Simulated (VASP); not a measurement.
# TaS2 in VASP: a series of runs

Runs on TaS2. Level: PBE+D3(BJ). Tasks: single point.

Everything below comes from runs of VASP 6.6.1. Logs are shortened: lines on timing, memory, paths and dates and some standing lists are left out, and cuts for length are marked.

**1. The cell of the first run**

The cell holds a slab with vacuum, 6 atoms: a = 3.344 Å, b = 3.344 Å, c = 23.669 Å, α = 90.00°, β = 90.00°, γ = 120.00°.

The cell was built by a generator and needn't be a form met in nature.

**2. Single point, PBE+D3(BJ) (upper layer slid by (0/6, 0/6) of the cell)**

INCAR reads:

```
SYSTEM = TaS2
  PREC = Accurate
  ENCUT = 520
  EDIFF = 1E-6
  ISMEAR = 0
  SIGMA = 0.1
  LREAL = .False.
  LASPH = .True.
  NELM = 100
  ALGO = Fast
  ISIF = 2
  LWAVE = .False.
  LCHARG = .False.
  LDIPOL = .True.
  IDIPOL = 3
  DIPOL = 0.5 0.5 0.390
  GGA = PE
  IVDW = 12
  NBANDS = 32
```

KPOINTS reads:

```
regular mesh
0
Gamma
  12 12 1
  0 0 0
```

POSCAR reads:

```
TaS2
1.0
    3.3438574903      0.0000000000      0.0000000000
   -1.6719287451      2.8958655332      0.0000000000
    0.0000000000      0.0000000000     23.6691225099
Ta S
2 4
Direct
    0.0000000000      0.0000000000      0.2552811421
    1.0000000000      1.0000000000      0.5246008540
    0.3333333333      0.6666666667      0.3204411677
    0.6666666667      0.3333333333      0.1901211166
    0.6666666667      0.3333333333      0.5897608796
    0.3333333333      0.6666666667      0.4594408285
```

Potentials or basis: VASP PAW PBE potentials, release 64 (Ta_pv, S).

The run is started by

```
$ cat potpaw_PBE.64/Ta_pv/POTCAR potpaw_PBE.64/S/POTCAR > POTCAR
$ mpirun -np 1 vasp_std > vasp.out
```

OUTCAR:

```text
SYSTEM = TaS2
   PREC = Accurate
   ENCUT = 520
   EDIFF = 1E-6
   ISMEAR = 0
   LREAL = .False.
   LASPH = .True.
   NELM = 100
   ISIF = 2
   GGA = PE
   IVDW = 12
 IVDW          = 12

 ion  position               nearest neighbor table
   1  0.000  0.000  0.255-   4 2.47   4 2.47   4 2.47   3 2.47   3 2.47   3 2.47
   2  0.000  0.000  0.525-   6 2.47   6 2.47   6 2.47   5 2.47   5 2.47   5 2.47
   3  0.333  0.667  0.320-   1 2.47   1 2.47   1 2.47
   4  0.667  0.333  0.190-   1 2.47   1 2.47   1 2.47
   5  0.667  0.333  0.590-   2 2.47   2 2.47   2 2.47
   6  0.333  0.667  0.459-   2 2.47   2 2.47   2 2.47

  LATTYP: Found a hexagonal cell.
 ALAT       =     3.3438574903
 C/A-ratio  =     7.0783885314

  Lattice vectors:

 A1 = (   3.3438574903,   0.0000000000,   0.0000000000)
 A2 = (  -1.6719287451,   2.8958655332,   0.0000000000)
 A3 = (   0.0000000000,   0.0000000000,  23.6691225099)

Analysis of symmetry for initial positions (statically):
=====================================================================
 Subroutine PRICEL returns:
 Original cell was already a primitive cell.

 Routine SETGRP: Setting up the symmetry group for a
 hexagonal supercell.

 Subroutine GETGRP returns: Found 12 space group operations
 (whereof  6 operations were pure point group operations)
 out of a pool of 24 trial point group operations.

The static configuration has the point symmetry C_3v.
 The point group associated with its full space group is D_3h.

Analysis of symmetry for dynamics (positions and initial velocities):
=====================================================================
 Subroutine PRICEL returns:
 Original cell was already a primitive cell.

 Routine SETGRP: Setting up the symmetry group for a
 hexagonal supercell.

 Subroutine GETGRP returns: Found 12 space group operations
 (whereof  6 operations were pure point group operations)
 out of a pool of 24 trial point group operations.

The dynamic configuration has the point symmetry C_3v.
 The point group associated with its full space group is D_3h.

 Subroutine INISYM returns: Found 12 space group operations
 (whereof  6 operations are pure point group operations),
 and found     1 'primitive' translations

----------------------------------------------------------------------------------------

                                     Primitive cell

  volume of cell :     229.1967

  direct lattice vectors                    reciprocal lattice vectors
     3.343857490  0.000000000  0.000000000     0.299055807  0.172659951  0.000000000
    -1.671928745  2.895865533  0.000000000     0.000000000  0.345319901  0.000000000
[... 103 lines left out ...]
   EFERMI_NEDOS =   21; number of points for ismear=-14 and -15
   IALGO  =     68    algorithm
   IMIX   =      4    mixing-type and parameters
     AMIX     =   0.40;   BMIX     =  1.00
     AMIX_MAG =   1.60;   BMIX_MAG =  1.00
  volume/ion in A,a.u.               =      38.20       257.78
  Fermi-wavevector in a.u.,A,eV,Ry     =   0.958498  1.811299 12.499930  0.918719
  Thomas-Fermi vector in A             =   2.087611
   LORBIT       =      0    0 simple, 1 ext, 2 COOP (PROOUT), +10 PAW based schemes
   GGA     = PE    functional components
   LHFCALC =     F    Hartree Fock is set to
   AEXX    =    0.0000 exact exchange contribution
   IVDW    =    12    specifies the selected vdW correction
   LEPSILON=     F    determine dielectric tensor
   LRPA    =     F    only Hartree local field effects (RPA)
 non-spin polarized calculation
 RMM-DIIS sequential band-by-band and
 Gauss-broadening in eV      SIGMA  =   0.10
  energy-cutoff  :      520.00
  volume of cell :      229.20
 maximum number of plane-waves:      6209
 NGX is ok and might be reduce to    28
   NGX = 13   NGY = 13   NGZ = 89

 dipolmoment           0.000000      0.000000      0.000006 electrons x Angstroem

 number of electron      45.9999992 magnetization

 dipolmoment           0.000000      0.000000     -0.000003 electrons x Angstroem

 Free energy of the ion-electron system (eV)
  ---------------------------------------------------
  ext. energy  EPLUGINS =         0.00000000
  ---------------------------------------------------
  free energy    TOTEN  =       -46.26266062 eV

  energy without entropy =      -46.24795894  energy(sigma->0) =      -46.25530978

 E-fermi :   0.2795     XC(G=0):  -5.7738

 val. band max:        0.2701751092   @ k =   0.1667  -0.0000   0.0000
 cond. band min:       0.3075537028   @ k =   0.3333   0.1667   0.0000
 fundamental gap:      0.0373785937
 Fermi energy:         0.2795298179

 k-point     1 :       0.0000    0.0000    0.0000
  band No.  band energies     occupation
      1     -35.0362      2.00000
      2     -35.0362      2.00000
      3     -35.0135      2.00000
      4     -35.0135      2.00000
      5     -35.0135      2.00000
      6     -35.0135      2.00000
[... 654 lines left out ...]
     31       4.8499      0.00000
     32       5.0139      0.00000

------------------------ aborting loop because EDIFF is reached ----------------------------------------

 vacuum level on the upper side and lower side of the slab       (xc-potential included)        -0.192        -0.193

 Edisp (eV)   -1.98138

 E8    (eV) :    -0.8732

  FORCE on cell =-STRESS in cart. coord.  units (eV):
  Direction    XX          YY          ZZ          XY          YZ          ZX
  --------------------------------------------------------------------------------------
  -------------------------------------------------------------------------------------
  Total      -0.37452    -0.37452    -0.22385    -0.00000     0.00000     0.00000
  in kB      -2.61803    -2.61803    -1.56482    -0.00000     0.00000     0.00000
  external pressure =       -2.27 kB  Pullay stress =        0.00 kB

 VOLUME and BASIS-vectors are now :
 -----------------------------------------------------------------------------
  energy-cutoff  :      520.00
  volume of cell :      229.20
      direct lattice vectors                 reciprocal lattice vectors
     3.343857490  0.000000000  0.000000000     0.299055807  0.172659951  0.000000000
    -1.671928745  2.895865533  0.000000000     0.000000000  0.345319901  0.000000000
     0.000000000  0.000000000 23.669122510     0.000000000  0.000000000  0.042249137

 POSITION                                       TOTAL-FORCE (eV/Angst)
 -----------------------------------------------------------------------------------
      0.00000      0.00000      6.04228         0.000000     -0.000000      0.118802
      0.00000      0.00000     12.41684         0.000000     -0.000000     -0.118802
     -0.00000      1.93058      7.58456        -0.000000      0.000000     -0.090529
      1.67193      0.96529      4.50000        -0.000000     -0.000000     -0.032031
      1.67193      0.96529     13.95912        -0.000000     -0.000000      0.032031
     -0.00000      1.93058     10.87456        -0.000000      0.000000      0.090529
 -----------------------------------------------------------------------------------
    total drift:                               -0.000000     -0.000000     -0.000136

  FREE ENERGIE OF THE ION-ELECTRON SYSTEM (eV)
  ---------------------------------------------------
  free  energy   TOTEN  =       -48.2440427467 eV

  energy  without entropy=      -48.2293410656  energy(sigma->0) =      -48.23669191

 vacuum level on the upper side and lower side of the slab         5.266         5.265
```

stdout:

```text
POSCAR found type information on POSCAR TaS
 POSCAR found :  2 types and       6 ions
 scaLAPACK will be used
 LDA part: xc-table for (Slater+PW92), standard interpolation
 POSCAR, INCAR and KPOINTS ok, starting setup
 FFT: planning ... GRIDC
 FFT: planning ... GRID_SOFT
 FFT: planning ... GRID
 WAVECAR not read
 entering main loop
```

Run time: 2 min. Hardware: 1 thread of Intel Xeon 6975P-C (Granite Rapids), shared host; peak memory 0.43 GiB.

What came out:

- Free energy: -48.2440 eV
- Largest force: 0.119 eV/Å
- Band gap on the k mesh: none (metal or under the smearing width)
- Dispersion energy per atom: -0.330 eV

Forces in eV/Å, atoms in the order of the input:
```
Ta   0.000  0.000  0.119
Ta   0.000  0.000 -0.119
S    0.000  0.000 -0.091
S    0.000  0.000 -0.032
S    0.000  0.000  0.032
S    0.000  0.000  0.091
```

**3. Single point, PBE+D3(BJ) (upper layer slid by (0/6, 1/6) of the cell)**

INCAR, as its differences from that of step 2:

```diff
@@ -12,3 +12,3 @@
   LWAVE = .False.
-  LCHARG = .False.
+  LCHARG = .True.
   LDIPOL = .True.
@@ -18,2 +18,5 @@
   IVDW = 12
+  LELF = .True.
+  LVHAR = .True.
+  LVACPOTAV = .True.
   NBANDS = 32
```

KPOINTS is that of step 2.

POSCAR reads:

```
TaS2
1.0
    3.3438574903      0.0000000000      0.0000000000
   -1.6719287451      2.8958655332      0.0000000000
    0.0000000000      0.0000000000     23.6691225099
Ta S
2 4
Direct
    0.0000000000      0.0000000000      0.2552811421
    1.0000000000      1.1666666667      0.5246008540
    0.3333333333      0.6666666667      0.3204411677
    0.6666666667      0.3333333333      0.1901211166
    0.6666666667      0.5000000000      0.5897608796
    0.3333333333      0.8333333333      0.4594408285
```

Potentials or basis: VASP PAW PBE potentials, release 64 (Ta_pv, S).

The run is started by

```
$ cat potpaw_PBE.64/Ta_pv/POTCAR potpaw_PBE.64/S/POTCAR > POTCAR
$ mpirun -np 1 vasp_std > vasp.out
```

Wall time 4.8 min (1 thread of Intel Xeon 6975P-C (Granite Rapids), shared host); peak memory 0.53 GiB.

It converged, with:

| Quantity | Value |
| --- | --- |
| Free energy | -48.2539 eV |
| Largest force | 0.111 eV/Å |
| Band gap on the k mesh | none (metal or under the smearing width) |
| Dispersion energy per atom | -0.330 eV |
| Work function of the upper face | 5.06 eV |
| Work function of the lower face | 5.06 eV |

Forces on the atoms (eV/Å):
```
Ta   0.004 -0.008  0.111
Ta  -0.005  0.007 -0.111
S    0.013 -0.017 -0.055
S    0.000 -0.002 -0.025
S   -0.002  0.001  0.025
S   -0.009  0.019  0.055
```

Levels at points of the mesh, in eV from the Fermi level:
```csv
k point,band 20,band 21,band 22,band 23,band 24,band 25,band 26,band 27
"(0.00, 0.00, 0.00)",-0.72,-0.69,-0.68,0.14,0.15,0.15,0.16,0.16
"(0.50, 0.00, 0.00)",-2.58,-1.94,-1.91,-1.26,-1.00,2.57,2.57,3.12
"(0.00, 0.50, 0.00)",-2.60,-1.96,-1.90,-1.26,-1.01,2.57,2.57,3.12
```

The run has no spin-orbit coupling, so splittings on Ta are missing.
